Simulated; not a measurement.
Si3Sn4, before and after

The guess for Si3Sn4 was proposed by analogy with related compounds (P-43m, No. 215). Its size is a guess.

start:

Space group P-43m (No. 215). a = 5.879 Å, b = 5.879 Å, c = 5.879 Å, α = 90.00°, β = 90.00°, γ = 90.00°
| atom | site | symmetry | x | y | z |
| --- | --- | --- | --- | --- | --- |
| Si | 3d | -42.m | 0.0000 | 0.5000 | 0.0000 |
| Sn | 4e | .3m | 0.7500 | 0.7500 | 0.2500 |

All numbers below come from an electronic-structure code, DFT PBE, scalar-relativistic, plane waves, PAW. Cutoff 420 eV, Gaussian smearing, Γ-centred meshes. Cell and atoms relax first on a coarse mesh, the cell is then made exact in the group found at 0.06 to 0.08 Å, and last on a converged mesh; the steps can't lower the symmetry of their start. No spin polarisation.

end:

Space group P-43m (No. 215). a = 5.908 Å, b = 5.908 Å, c = 5.908 Å, α = 90.00°, β = 90.00°, γ = 90.00°
```csv
atom,site,symmetry,x,y,z
Si,3d,-42.m,0.0000,0.5000,0.0000
Sn,4e,.3m,0.7351,0.7351,0.2649
```

The symmetry stays P-43m (No. 215). The volume per atom grows by 1.5 %, from 29.0 to 29.5 Å³. The shortest distance goes from 2.55 Å (Si–Sn) to 2.61 Å (Si–Sn).

```
Volume per atom                          : 29.45 Å³
Density                                  : 4.50 g/cm³
Energy over the elements                 : +0.34 eV/atom
Gap on the 6×6×6 mesh of the 7-atom cell : 0 eV (a metal)
```

Formation energies are uncorrected and refer to the elements' standard structures at the same level. The references include grey tin. The separate elements lie lower, so it is unstable against them.

The last run used Gaussian smearing of 0.10 eV. A structure relaxed within its symmetry needn't be a true minimum. Another cell of the same search, in C2/m, lies 70 meV/atom lower, so this cell isn't the stable form at this level.

Cost: 3 of the runs behind this (PBE cell relaxation; inputs of 7 atoms) took 18 s to 4.3 min of wall time each, on one thread of Intel Xeon at 2.7 GHz. Launch command: `dft run input.yaml --threads 1 --pin off --max-ram 2560MiB --backend cpu --events-out ev --progress --plain --runs-dir out`. The hosts were shared with other jobs. The program was a development build.
